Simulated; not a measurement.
# Pb: one cell under several functionals

Aim: hold the geometry of Pb and change the functional (LDA, PBEsol, r²SCAN), with LAPW and PAW, to see how pressure and electronic structure move. Some runs scale the volume too.

Computed with an electronic-structure code (DFT, scalar-relativistic, functionals as named in each step, unless a step's input says otherwise).

2 further runs of the same task are left out: 2 set aside as unsound or not needed.

## Step 1: The system as given

The structure is cubic, space group Fd-3m (No. 227). The conventional cell has a = 7.056 Å, b = 7.056 Å, c = 7.056 Å, α = 90.00°, β = 90.00°, γ = 90.00°. Around Pb (site symmetry -43m) lie 4 Pb at 3.06 Å.

Coordinates:

```
Pb
1.0
     0.00000    3.52780    3.52780
     3.52780    0.00000    3.52780
     3.52780    3.52780    0.00000
Pb
2
Direct
  0.00000 0.00000 0.00000
  0.25000 0.25000 0.25000
```

Atoms are numbered in the order of the input: Pb1, Pb2.

## Step 2: LDA, LAPW

Contents of input.yaml:

```yaml
crystal:
  lattice:
    - [0.0, 3.5278039657, 3.5278039657]
    - [3.5278039657, 0.0, 3.5278039657]
    - [3.5278039657, 3.5278039657, 0.0]
  atoms:
    - { symbol: Pb, position: [0.0, 0.0, 0.0] }
    - { symbol: Pb, position: [0.25, 0.25, 0.25] }
kpoints:
  mp_grid: { grid: [9, 9, 9] }
  band_path:
    path:
      - [0.0, 0.0, 0.0]
      - [0.5, 0.0, 0.5]
      - [0.625, 0.25, 0.625]
      - [0.375, 0.375, 0.75]
      - [0.0, 0.0, 0.0]
      - [0.5, 0.5, 0.5]
      - [0.5, 0.25, 0.75]
      - [0.5, 0.0, 0.5]
    npoints: 5
scf:
  occupations: { method: fermi_dirac, width: 0.05 }
hamiltonian:
  xc: lda
  pseudopotentials: { kind: all_electron, lapw: { basis_error: 0.0005 } }
output:
  forces: true
  stress: true
  eigenvalues: true
```

Started as:

```console
$ dft run input.yaml --threads 1 --pin off --max-ram 2048MiB --backend cpu --events-out ev --progress --plain --runs-dir out
```

Output, shortened:

```text
LAPW: plane waves up to 7.839 Å⁻¹, error target 5.0e-4 eV per atom; small_component_spin mean_spin; Pb in spheres of 1.528 Å, 36 of its electrons in bands, Dirac shells []
[...]
Pseudopotentials: kind: all_electron
Pseudopotential: Pb, LAPW, valence charge 36, Koelling and Harmon's equation, gaussian nucleus
Functional definition: SPW92
[...]
Crystal: 2 atoms, lattice volume = 87.810 Å³
Basis set: ecut = 234.12263953546787 eV, 725 PW (Γ), exchange–correlation at level 2
Bands: 44, of which v1, the nominal top of the filled ones, is band 36 counted from 1 (35 counted from 0)
Symmetry: 48 space group operations
Space group: Fd-3m (ITA 227), of the structure as read, at distance tolerance 4.4e-5 Å
k-points: 35 of 729
[...]
SCF iter   1: F=—  HF=-1135524.878485 eV  |F-HF|=—  |Δ(HF+E_count)|=         —  Δρ=1.01e-2  dr2=1.26e-1  ethr=1.75e-4  ⟨swp⟩=2.9  Hψ=9466  notcnv=0
[...]
the basis was enlarged: its passes take 92.4 KiB over the memory plan, 1 of 1 planned eigensolver slots
[...]
SCF iter   7: F=-1135524.828770 eV  HF=-1135524.828770 eV  |F-HF|=2.05e-8  |Δ(HF+E_count)|=   2.78e-6  Δρ=4.82e-6  dr2=3.29e-8  ethr=3.09e-9  ⟨swp⟩=3.0  Hψ=4540  notcnv=0
[...]
NSCF: frozen V_eff on 36 k-points
SCF converged after 7 iterations
Free energy (F): -1135524.828770 eV
[...]
E sigma→0 (E₀):  -1135524.826707 eV
Entropy (-TS):   -0.004127 eV (-2.064 meV/atom)
Fermi energy:    9.133763 eV
[...]
--- Forces (eV/Å), atoms counted from 1 ---
  atom   1  Pb    -0.00000000    -0.00000000    -0.00000000
  atom   2  Pb    -0.00000000    -0.00000000    -0.00000000
[...]
--- Stress (GPa, compression-positive) ---
       -2.656828      -0.000000       0.000000
       -0.000000      -2.656828       0.000000
        0.000000       0.000000      -2.656828
  P = ⅓ Tr σ = -2.6568 GPa (-26.568 kbar)
--- Band table (eV; the first three rows and the last of 35) ---
[...]
```

Run time: 29 s. Hardware: 1 thread of Arm Neoverse V1, shared host; peak memory 0.36 GiB.

Result: pressure -2.66 GPa; no gap.

## Step 3: LDA, PAW

Edit input.yaml of step 2 so:

```diff
@@ -25,3 +25,3 @@
   xc: lda
-  pseudopotentials: { kind: all_electron, lapw: { basis_error: 0.0005 } }
+  pseudopotentials: { kind: paw }
 output:
@@ -30 +30,6 @@
   eigenvalues: true
+  efg: { contact_densities: true }
+  write_density: true
+  write_potential: true
+  elf: true
+  volumetric_format: npy
```

Started as:

```console
$ dft run input.yaml --threads 1 --pin off --max-ram 2048MiB --backend cpu --events-out ev --progress --plain --runs-dir out
```

Output, shortened:

```text
Pb: output.efg is read without spin–orbit coupling, which moves field gradients at and beside such atoms by some per cent and up to a factor of two; PAW files take it under magnetization.noncollinear and magnetization.spin_orbit
[...]
Pseudopotentials: kind: paw
Pseudopotential: Pb, paw, valence charge 14, recommended cutoff 420 eV (normal)
[... 1 set-up line as earlier in the session ...]
[...]
Crystal: 2 atoms, lattice volume = 87.810 Å³
Basis set: ecut = 420 eV, 1759 PW (Γ)
Bands: 18, of which v1, the nominal top of the filled ones, is band 14 counted from 1 (13 counted from 0)
[... 2 set-up lines as earlier in the session ...]
k-points: 35 of 729
[...]
SCF iter   1: F=—  HF=-23204.016643 eV  |F-HF|=—  |Δ(HF+E_count)|=         —  Δρ=3.68e-3  dr2=9.04e-3  ethr=1.77e-3  ⟨swp⟩=6.1  Hψ=3298  notcnv=0
[...]
  atom   1  Pb    -0.00000000     0.00000000     0.00000000
  atom   2  Pb     0.00000000    -0.00000000     0.00000000
[...]
--- Stress (GPa, compression-positive) ---
       -2.661266      -0.000000       0.000000
       -0.000000      -2.661266      -0.000000
        0.000000      -0.000000      -2.661266
  P = ⅓ Tr σ = -2.6613 GPa (-26.613 kbar)
--- PAW observables at the nuclei: V_zz in 10²¹ V/m², potentials from the cell's mean, atoms counted from 1 ---
  atom   1  Pb V_zz =    +0.000000   η = 0.0000   by run symmetry: forbidden
            electrostatic potential = -17475.763577 V   contact ρ = 16468892.786883 e/Å³
  atom   2  Pb V_zz =    +0.000000   η = 0.0000   by run symmetry: forbidden
            electrostatic potential = -17475.763577 V   contact ρ = 16468892.786883 e/Å³
--- Band table (eV; the first three rows and the last of 35) ---
  k-point 0: bands = ["-11.1268", "-11.1268", "-11.1268", "-11.0593", "-11.0593", "-10.7037", "-10.7037", "-10.7037", "-10.6899", "-10.6899", "-4.9044", "1.4233", "6.2201", "6.2201", "6.2201", "8.1876", "8.1876", "8.1876"]
[...]
```

It took 6.8 s on 1 thread of Arm Neoverse V1, shared host; peak memory 0.39 GiB.

This run gives: pressure -2.66 GPa; no gap.

## Step 4: LDA, LAPW, volume × 1.04

Contents of input.yaml:

```yaml
crystal:
  lattice:
    - [0.0, 3.5742277627, 3.5742277627]
    - [3.5742277627, 0.0, 3.5742277627]
    - [3.5742277627, 3.5742277627, 0.0]
  atoms:
    - { symbol: Pb, position: [0.0, 0.0, 0.0] }
    - { symbol: Pb, position: [0.25, 0.25, 0.25] }
kpoints:
  mp_grid: { grid: [9, 9, 9] }
scf:
  occupations: { method: fermi_dirac, width: 0.05 }
hamiltonian:
  xc: lda
  pseudopotentials: { kind: all_electron, lapw: { basis_error: 0.0005 } }
output:
  forces: true
  stress: true
  eigenvalues: true
```

Started as:

```console
$ dft run input.yaml --threads 1 --pin off --max-ram 2048MiB --backend cpu --events-out ev --progress --plain --runs-dir out
```

Output, shortened:

```text
LAPW: plane waves up to 7.716 Å⁻¹, error target 5.0e-4 eV per atom; small_component_spin mean_spin; Pb in spheres of 1.548 Å, 36 of its electrons in bands, Dirac shells []
[...]
[... 3 set-up lines as earlier in the session ...]
[...]
Crystal: 2 atoms, lattice volume = 91.322 Å³
Basis set: ecut = 226.81973048471588 eV, 725 PW (Γ), exchange–correlation at level 2
Bands: 44, of which v1, the nominal top of the filled ones, is band 36 counted from 1 (35 counted from 0)
[... 1 set-up line as earlier in the session ...]
Space group: Fd-3m (ITA 227), of the structure as read, at distance tolerance 4.5e-5 Å
k-points: 35 of 729
[...]
SCF iter   1: F=—  HF=-1135524.807663 eV  |F-HF|=—  |Δ(HF+E_count)|=         —  Δρ=9.53e-3  dr2=1.18e-1  ethr=1.63e-4  ⟨swp⟩=2.9  Hψ=9481  notcnv=0
[...]
the basis was enlarged: its passes take 92.4 KiB over the memory plan, 1 of 1 planned eigensolver slots
[...]
SCF iter   7: F=-1135524.762375 eV  HF=-1135524.762375 eV  |F-HF|=1.37e-8  |Δ(HF+E_count)|=   2.66e-6  Δρ=4.65e-6  dr2=3.27e-8  ethr=2.87e-9  ⟨swp⟩=3.0  Hψ=4599  notcnv=0
[...]
SCF converged after 7 iterations
Free energy (F): -1135524.762375 eV
[...]
E sigma→0 (E₀):  -1135524.760000 eV
Entropy (-TS):   -0.004751 eV (-2.375 meV/atom)
Fermi energy:    8.584814 eV
[...]
--- Forces (eV/Å), atoms counted from 1 ---
  atom   1  Pb    -0.00000000     0.00000000     0.00000000
  atom   2  Pb    -0.00000000    -0.00000000    -0.00000000
[...]
--- Stress (GPa, compression-positive) ---
       -3.367315      -0.000000       0.000000
       -0.000000      -3.367315       0.000000
        0.000000       0.000000      -3.367315
  P = ⅓ Tr σ = -3.3673 GPa (-33.673 kbar)
--- Band table (eV; the first three rows and the last of 35) ---
[...]
```

Run time: 20 s. Hardware: 1 thread of Arm Neoverse V1, shared host; peak memory 0.36 GiB.

Result: pressure -3.37 GPa; no gap.

## Step 5: LDA, PAW, volume × 1.04

Edit input.yaml of step 4 so:

```diff
@@ -14,3 +14,3 @@
   xc: lda
-  pseudopotentials: { kind: all_electron, lapw: { basis_error: 0.0005 } }
+  pseudopotentials: { kind: paw }
 output:
@@ -19 +19,6 @@
   eigenvalues: true
+  efg: { contact_densities: true }
+  write_density: true
+  write_potential: true
+  elf: true
+  volumetric_format: npy
```

Started as:

```console
$ dft run input.yaml --threads 1 --pin off --max-ram 2048MiB --backend cpu --events-out ev --progress --plain --runs-dir out
```

Output, shortened:

```text
Pb: output.efg is read without spin–orbit coupling, which moves field gradients at and beside such atoms by some per cent and up to a factor of two; PAW files take it under magnetization.noncollinear and magnetization.spin_orbit
[...]
[... 3 set-up lines as earlier in the session ...]
[...]
Crystal: 2 atoms, lattice volume = 91.322 Å³
Basis set: ecut = 420 eV, 1807 PW (Γ)
Bands: 18, of which v1, the nominal top of the filled ones, is band 14 counted from 1 (13 counted from 0)
[... 2 set-up lines as earlier in the session ...]
k-points: 35 of 729
[...]
SCF iter   1: F=—  HF=-23203.950734 eV  |F-HF|=—  |Δ(HF+E_count)|=         —  Δρ=3.54e-3  dr2=8.72e-3  ethr=1.77e-3  ⟨swp⟩=6.1  Hψ=3261  notcnv=0
[...]
  atom   1  Pb    -0.00000000     0.00000000     0.00000000
  atom   2  Pb     0.00000000    -0.00000000    -0.00000000
[...]
--- Stress (GPa, compression-positive) ---
       -3.371082      -0.000000       0.000000
       -0.000000      -3.371082       0.000000
        0.000000       0.000000      -3.371082
  P = ⅓ Tr σ = -3.3711 GPa (-33.711 kbar)
--- PAW observables at the nuclei: V_zz in 10²¹ V/m², potentials from the cell's mean, atoms counted from 1 ---
  atom   1  Pb V_zz =    +0.000000   η = 0.0000   by run symmetry: forbidden
            electrostatic potential = -17475.239895 V   contact ρ = 16468905.147928 e/Å³
  atom   2  Pb V_zz =    +0.000000   η = 0.0000   by run symmetry: forbidden
            electrostatic potential = -17475.239895 V   contact ρ = 16468905.147928 e/Å³
--- Band table (eV; the first three rows and the last of 35) ---
  k-point 0: bands = ["-11.4828", "-11.4828", "-11.4828", "-11.4210", "-11.4210", "-11.1001", "-11.1001", "-11.1001", "-11.0913", "-11.0913", "-5.1155", "0.8178", "5.7932", "5.7932", "5.7932", "7.7410", "7.7410", "7.7410"]
[...]
```

It took 5.4 s on 1 thread of Arm Neoverse V1, shared host; peak memory 0.39 GiB.

Read from it: pressure -3.37 GPa; no gap.

## Step 6: PBEsol, LAPW

Contents of input.yaml:

```yaml
crystal:
  lattice:
    - [0.0, 3.5278039657, 3.5278039657]
    - [3.5278039657, 0.0, 3.5278039657]
    - [3.5278039657, 3.5278039657, 0.0]
  atoms:
    - { symbol: Pb, position: [0.0, 0.0, 0.0] }
    - { symbol: Pb, position: [0.25, 0.25, 0.25] }
kpoints:
  mp_grid: { grid: [9, 9, 9] }
  band_path:
    path:
      - [0.0, 0.0, 0.0]
      - [0.5, 0.0, 0.5]
      - [0.625, 0.25, 0.625]
      - [0.375, 0.375, 0.75]
      - [0.0, 0.0, 0.0]
      - [0.5, 0.5, 0.5]
      - [0.5, 0.25, 0.75]
      - [0.5, 0.0, 0.5]
    npoints: 5
scf:
  occupations: { method: fermi_dirac, width: 0.05 }
hamiltonian:
  xc: pbesol
  pseudopotentials: { kind: all_electron, lapw: { basis_error: 0.0005 } }
output:
  forces: true
  stress: true
  eigenvalues: true
```

Started as:

```console
$ dft run input.yaml --threads 1 --pin off --max-ram 2048MiB --backend cpu --events-out ev --progress --plain --runs-dir out
```

Output, shortened:

```text
LAPW: plane waves up to 7.837 Å⁻¹, error target 5.0e-4 eV per atom; small_component_spin mean_spin; Pb in spheres of 1.528 Å, 36 of its electrons in bands, Dirac shells []
[...]
[... 2 set-up lines as earlier in the session ...]
Functional definition: PBEsol
[...]
Crystal: 2 atoms, lattice volume = 87.810 Å³
Basis set: ecut = 234.0227464860525 eV, 725 PW (Γ), exchange–correlation at level 2
Bands: 44, of which v1, the nominal top of the filled ones, is band 36 counted from 1 (35 counted from 0)
[... 2 set-up lines as earlier in the session ...]
k-points: 35 of 729
[...]
SCF iter   1: F=—  HF=-1135829.676449 eV  |F-HF|=—  |Δ(HF+E_count)|=         —  Δρ=9.92e-3  dr2=1.16e-1  ethr=1.61e-4  ⟨swp⟩=2.9  Hψ=9490  notcnv=0
[...]
the basis was enlarged: its passes take 94.2 KiB over the memory plan, 1 of 1 planned eigensolver slots
[...]
SCF iter   8: F=-1135829.647482 eV  HF=-1135829.647482 eV  |F-HF|=2.79e-9  |Δ(HF+E_count)|=   1.59e-7  Δρ=9.63e-7  dr2=6.00e-10  ethr=7.24e-11  ⟨swp⟩=3.0  Hψ=4594  notcnv=0
[...]
NSCF: frozen V_eff on 36 k-points
SCF converged after 8 iterations
Free energy (F): -1135829.647482 eV
[...]
E sigma→0 (E₀):  -1135829.645511 eV
Entropy (-TS):   -0.003943 eV (-1.971 meV/atom)
Fermi energy:    9.334640 eV
[...]
--- Forces (eV/Å), atoms counted from 1 ---
  atom   1  Pb    -0.00000000    -0.00000000     0.00000000
  atom   2  Pb     0.00000000     0.00000000     0.00000000
[...]
--- Stress (GPa, compression-positive) ---
       -1.661159      -0.000000      -0.000000
       -0.000000      -1.661159       0.000000
       -0.000000       0.000000      -1.661159
  P = ⅓ Tr σ = -1.6612 GPa (-16.612 kbar)
--- Band table (eV; the first three rows and the last of 35) ---
[...]
```

Run time: 31 s. Hardware: 1 thread of Arm Neoverse V1, shared host; peak memory 0.37 GiB.

In short: pressure -1.66 GPa; no gap.

## Step 7: PBEsol, PAW

Edit input.yaml of step 6 so:

```diff
@@ -25,3 +25,3 @@
   xc: pbesol
-  pseudopotentials: { kind: all_electron, lapw: { basis_error: 0.0005 } }
+  pseudopotentials: { kind: paw }
 output:
@@ -30 +30,2 @@
   eigenvalues: true
+  efg: { contact_densities: true }
```

Started as:

```console
$ dft run input.yaml --threads 1 --pin off --max-ram 2048MiB --backend cpu --events-out ev --progress --plain --runs-dir out
```

Output, shortened:

```text
Pb: output.efg is read without spin–orbit coupling, which moves field gradients at and beside such atoms by some per cent and up to a factor of two; PAW files take it under magnetization.noncollinear and magnetization.spin_orbit
[...]
[... 3 set-up lines as earlier in the session ...]
[...]
Crystal: 2 atoms, lattice volume = 87.810 Å³
Basis set: ecut = 420 eV, 1759 PW (Γ), exchange–correlation on 72×72×72 points (8 copies of the dense FFT grid, shifted against one another)
Bands: 18, of which v1, the nominal top of the filled ones, is band 14 counted from 1 (13 counted from 0)
[... 2 set-up lines as earlier in the session ...]
k-points: 35 of 729
[...]
  atom   1  Pb    -0.00000000     0.00000000     0.00000000
  atom   2  Pb    -0.00000000    -0.00000000     0.00000000
[...]
--- Stress (GPa, compression-positive) ---
       -1.666281       0.000000      -0.000000
       -0.000000      -1.666281       0.000000
        0.000000       0.000000      -1.666281
  P = ⅓ Tr σ = -1.6663 GPa (-16.663 kbar)
--- PAW observables at the nuclei: V_zz in 10²¹ V/m², potentials from the cell's mean, atoms counted from 1 ---
  atom   1  Pb V_zz =    +0.000000   η = 0.0000   by run symmetry: forbidden
            electrostatic potential = -17475.849001 V   contact ρ = 16511531.658227 e/Å³
  atom   2  Pb V_zz =    +0.000000   η = 0.0000   by run symmetry: forbidden
            electrostatic potential = -17475.849001 V   contact ρ = 16511531.658227 e/Å³
--- Band table (eV; the first three rows and the last of 35) ---
  k-point 0: bands = ["-10.9696", "-10.9696", "-10.9696", "-10.9034", "-10.9034", "-10.5480", "-10.5480", "-10.5480", "-10.5351", "-10.5351", "-4.6727", "1.7191", "6.4114", "6.4114", "6.4114", "8.3880", "8.3880", "8.3880"]
[...]
```

Run time: 6.2 s. Hardware: 1 thread of Arm Neoverse V1, shared host; peak memory 0.4 GiB.

This run gives: pressure -1.67 GPa; no gap.

## Step 8: r²SCAN, LAPW

Edit input.yaml of step 7 so:

```diff
@@ -24,4 +24,4 @@
 hamiltonian:
-  xc: pbesol
-  pseudopotentials: { kind: paw }
+  xc: r2scan
+  pseudopotentials: { kind: all_electron, lapw: { basis_error: 0.0005 } }
 output:
@@ -30,2 +30 @@
   eigenvalues: true
-  efg: { contact_densities: true }
```

Started as:

```console
$ dft run input.yaml --threads 1 --pin off --max-ram 2048MiB --backend cpu --events-out ev --progress --plain --runs-dir out
```

Output, shortened:

```text
LAPW: plane waves up to 7.836 Å⁻¹, error target 5.0e-4 eV per atom; small_component_spin mean_spin; Pb in spheres of 1.528 Å, 36 of its electrons in bands, Dirac shells []
[...]
[... 2 set-up lines as earlier in the session ...]
Functional definition: r2SCAN
[...]
Crystal: 2 atoms, lattice volume = 87.810 Å³
Basis set: ecut = 233.97241820447374 eV, 725 PW (Γ), exchange–correlation at level 3
Bands: 44, of which v1, the nominal top of the filled ones, is band 36 counted from 1 (35 counted from 0)
[... 2 set-up lines as earlier in the session ...]
k-points: 35 of 729
[...]
SCF iter   1: F=—  HF=-1136268.133672 eV  |F-HF|=—  |Δ(HF+E_count)|=         —  Δρ=9.76e-3  dr2=1.30e-1  dr2_τ=1.61e0  ethr=1.81e-4  ⟨swp⟩=2.8  Hψ=9457  notcnv=0
[...]
the basis was enlarged: its passes take 383.2 KiB over the memory plan, 1 of 1 planned eigensolver slots
[...]
SCF iter   8: F=-1136268.206414 eV  HF=-1136268.206414 eV  |F-HF|=3.26e-9  |Δ(HF+E_count)|=   1.58e-7  Δρ=1.29e-6  dr2=1.63e-9  dr2_τ=1.60e-10  ethr=2.36e-10  ⟨swp⟩=3.0  Hψ=4511  notcnv=0
[...]
NSCF: frozen V_eff on 36 k-points
SCF converged after 8 iterations
Free energy (F): -1136268.206414 eV
[...]
E sigma→0 (E₀):  -1136268.204920 eV
Entropy (-TS):   -0.002986 eV (-1.493 meV/atom)
Fermi energy:    9.366271 eV
[...]
--- Forces (eV/Å), atoms counted from 1 ---
  atom   1  Pb     0.00000000    -0.00000000     0.00000000
  atom   2  Pb     0.00000000     0.00000000     0.00000000
[...]
--- Stress (GPa, compression-positive) ---
       -1.211979       0.000000      -0.000000
        0.000000      -1.211979      -0.000000
       -0.000000      -0.000000      -1.211979
  P = ⅓ Tr σ = -1.2120 GPa (-12.120 kbar)
--- Band table (eV; the first three rows and the last of 35) ---
[...]
```

Run time: 35 s. Hardware: 1 thread of Arm Neoverse V1, shared host; peak memory 0.47 GiB.

In short: pressure -1.21 GPa; no gap.

## Step 9: r²SCAN, PAW

Edit input.yaml of step 8 so:

```diff
@@ -25,3 +25,3 @@
   xc: r2scan
-  pseudopotentials: { kind: all_electron, lapw: { basis_error: 0.0005 } }
+  pseudopotentials: { kind: paw }
 output:
@@ -30 +30,2 @@
   eigenvalues: true
+  efg: { contact_densities: true }
```

Started as:

```console
$ dft run input.yaml --threads 1 --pin off --max-ram 2048MiB --backend cpu --events-out ev --progress --plain --runs-dir out
```

Output, shortened:

```text
Pb: output.efg is read without spin–orbit coupling, which moves field gradients at and beside such atoms by some per cent and up to a factor of two; PAW files take it under magnetization.noncollinear and magnetization.spin_orbit
[...]
[... 1 set-up line as earlier in the session ...]
Pseudopotential: Pb, paw, valence charge 14, recommended cutoff 500 eV (meta_gga)
[... 1 set-up line as earlier in the session ...]
[...]
Crystal: 2 atoms, lattice volume = 87.810 Å³
Basis set: ecut = 500 eV, 2229 PW (Γ), exchange–correlation on 160×160×160 points (64 copies of the dense FFT grid, shifted against one another)
Bands: 18, of which v1, the nominal top of the filled ones, is band 14 counted from 1 (13 counted from 0)
[... 2 set-up lines as earlier in the session ...]
k-points: 35 of 729
[...]
  atom   1  Pb     0.00000000     0.00000000     0.00000000
  atom   2  Pb     0.00000000     0.00000000     0.00000000
[...]
--- Stress (GPa, compression-positive) ---
       -1.224603       0.000000      -0.000000
       -0.000000      -1.224603      -0.000000
        0.000000      -0.000000      -1.224603
  P = ⅓ Tr σ = -1.2246 GPa (-12.246 kbar)
--- PAW observables at the nuclei: V_zz in 10²¹ V/m², potentials from the cell's mean, atoms counted from 1 ---
  atom   1  Pb V_zz =    -0.000000   η = 0.0000   by run symmetry: forbidden
            electrostatic potential = -17476.541417 V   contact ρ = 16525163.579812 e/Å³
  atom   2  Pb V_zz =    -0.000000   η = 0.0000   by run symmetry: forbidden
            electrostatic potential = -17476.541417 V   contact ρ = 16525163.579812 e/Å³
--- Band table (eV; the first three rows and the last of 35) ---
  k-point 0: bands = ["-11.6314", "-11.6314", "-11.6314", "-11.5629", "-11.5629", "-11.1865", "-11.1865", "-11.1865", "-11.1685", "-11.1685", "-5.1134", "1.7835", "6.4126", "6.4126", "6.4126", "8.5583", "8.5583", "8.5583"]
[...]
```

Wall time 12 s (1 thread of Arm Neoverse V1, shared host); peak memory 0.67 GiB.

Result: pressure -1.22 GPa; no gap.

## Step 10: Comparison

| run | pressure (GPa) | SCF cycles, all passes |
| --- | --- | --- |
| LDA, LAPW | -2.66 | 7 |
| LDA, PAW | -2.66 | 6 |
| LDA, LAPW, volume × 1.04 | -3.37 | 7 |
| LDA, PAW, volume × 1.04 | -3.37 | 6 |
| PBEsol, LAPW | -1.66 | 8 |
| PBEsol, PAW | -1.67 | 6 |
| r²SCAN, LAPW | -1.21 | 8 |
| r²SCAN, PAW | -1.22 | 6 |

## Step 11: Summary of results

```
                          quantity      value
              pressure, LDA (LAPW)  -2.66 GPa
           pressure, PBEsol (LAPW)  -1.66 GPa
           pressure, r²SCAN (LAPW)  -1.21 GPa
pressure, LDA, LAPW, volume × 1.04  -3.37 GPa
```

LAPW pressures run LDA (-2.7 GPa) < PBEsol (-1.7 GPa) < r²SCAN (-1.2 GPa); a lower pressure means a smaller equilibrium volume. Over the pairs set side by side here (LDA, LDA, PBEsol, r²SCAN), PAW stays within 0.01 GPa of LAPW. Spin-orbit coupling is left out, though the cell holds Pb; in elements this heavy it can shift bands and gaps by tenths of an eV.
